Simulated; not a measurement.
**O started midway between two neighbours in wurtzite GaN, 97 atoms, charge 0**

All numbers come from an electronic-structure code (PAW, plane waves, no spin–orbit coupling) at the single k point (¼, ¼, ¼) without its symmetry partners. The atoms were relaxed with PBEsol in a fixed cell; other functionals are single points on those atoms unless said otherwise. The valence top and gap of the host come from its small cell on a dense mesh, with the band extrema sought between the mesh points, lined up by the mean potential, PBEsol gap 1.87 eV, r²SCAN gap 2.35 eV.

Cell: a = 9.548 Å, b = 11.025 Å, c = 10.371 Å, α = 90.00°, β = 90.00°, γ = 90.00°.

Nearest atoms after relaxation, from the placed atom (for vacancies from the middle of the vacant sites): N at 1.45 Å, Ga at 1.80 Å, Ga at 2.16 Å, Ga at 2.28 Å, N at 2.42 Å, Ga at 2.49 Å, N at 2.68 Å, N at 2.87 Å.

Chemical potentials μ are those of reference phases of the elements at zero temperature by the same functional (the usual solids, diamond for C, grey Sn, and the molecules H2, N2, O2, F2, Cl2, Br2 and S8).

```
functional  E(defect) − E(host) − Σ nμ + q·E_VBM (eV)  monopole (eV)  alignment (eV)  formation energy at E_F = VBM (eV)  moment (μB)            wall time, shared host
    PBEsol                                       1.69           0.00            0.00                                1.69  0 (no spin)  54 s on NVIDIA H100 (relaxation)
    r²SCAN                                       1.90           0.00            0.00                                1.90  0 (no spin)               32 s on NVIDIA H100
```

r²SCAN one-electron levels near the gap (the ten most localised at most), from the host's valence top:

```tsv
level (eV)	spin	filling	atoms sharing it	element of the atom with most weight
-0.29	both	2.00	46.5	spread
-0.17	both	2.00	46.7	spread
-0.10	both	2.00	28.7	N
0.08	both	2.00	7.0	N
```

All elements are taken at their own reference at once; growth conditions shift these energies, within the limits that competing phases set.

One k point and a cell of this size can leave errors of several tenths of an eV in such numbers.

The inserted oxygen has attached itself to a lattice nitrogen: the N–O distance of 1.45 Å is that of a single bond, and the closest gallium, at 1.80 Å, is also within bonding range. Electron counting explains this. A nitride ion that takes up a neutral oxygen atom becomes an NO unit with the valence electron count of peroxide, so its π* orbitals are filled and only the σ bond remains. The unit can therefore keep the charge of the nitride ion it replaces, without releasing carriers.

The highest listed level, filled and weighted on nitrogen, probably has some of this π* character, but it lies too close to the valence top to establish a deep or shallow defect state. Both functionals make insertion from molecular oxygen uphill, which suggests that the new N–O and Ga–O contacts do not repay breaking the O₂ bond and straining the lattice. The familiar donor behaviour of oxygen in GaN belongs to substitution on the nitrogen site, and nothing here ranks the two forms.
